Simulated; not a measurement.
# Phases of GaAs at 15 GPa

Structure types of GaAs are relaxed in primitive cells with their symmetry kept at 15 GPa, on PAW files; LAPW relaxes the small cells further and takes the PAW cell for the others (marked *). The enthalpy is E + pV at zero temperature, without zero-point motion. Only the types listed were tried, and differences under about 5 meV/atom are mesh noise. The real phase may be another.

Level of theory: DFT with PBE, scalar-relativistic, in the program; Fermi–Dirac smearing of 0.08 eV, no spin polarisation. LAPW: all electrons, basis error target 0.5 meV/atom; PAW: frozen-core files, cutoff 420 eV.

k meshes: rocksalt 14×14×14, CsCl 14×14×14, zincblende 12×12×12, wurtzite 9×9×5, NiAs 11×11×6.

```json
{"start type": "rocksalt", "ends as": "rocksalt, Fm-3m", "a, b, c (Å)": "5.130, 5.130, 5.130", "V (Å³/atom)": "16.88", "H − H(lowest), LAPW (meV/atom)": "0.0"}
{"start type": "CsCl", "ends as": "CsCl, Pm-3m", "a, b, c (Å)": "3.189, 3.189, 3.189", "V (Å³/atom)": "16.21", "H − H(lowest), LAPW (meV/atom)": "?"}
{"start type": "zincblende", "ends as": "zincblende, F-43m", "a, b, c (Å)": "5.434, 5.434, 5.434", "V (Å³/atom)": "20.06", "H − H(lowest), LAPW (meV/atom)": "4.8"}
{"start type": "wurtzite*", "ends as": "wurtzite, P6_3mc", "a, b, c (Å)": "3.825, 3.825, 6.328", "V (Å³/atom)": "20.04", "H − H(lowest), LAPW (meV/atom)": "?"}
{"start type": "NiAs*", "ends as": "NiAs, P6_3/mmc", "a, b, c (Å)": "3.553, 3.553, 6.214", "V (Å³/atom)": "16.98", "H − H(lowest), LAPW (meV/atom)": "38.8"}
```

Problem. What belongs in the row "CsCl", column "H − H(lowest), LAPW (meV/atom)"?

Solution. 162.6.

Problem. What belongs in the row "wurtzite*", column "H − H(lowest), LAPW (meV/atom)"?

Solution. 15.9.

Cost: 10 timed runs behind this (inputs of 2 to 4 atoms) took 13 s to 2.2 min of wall time each (median 50 s), on one thread of Arm Neoverse V2. Launch command: `dft run input.yaml --threads 1 --pin off --max-ram 3584MiB --backend cpu --events-out ev --progress --plain --runs-dir out`. The hosts were shared with other jobs. The program was a development build.
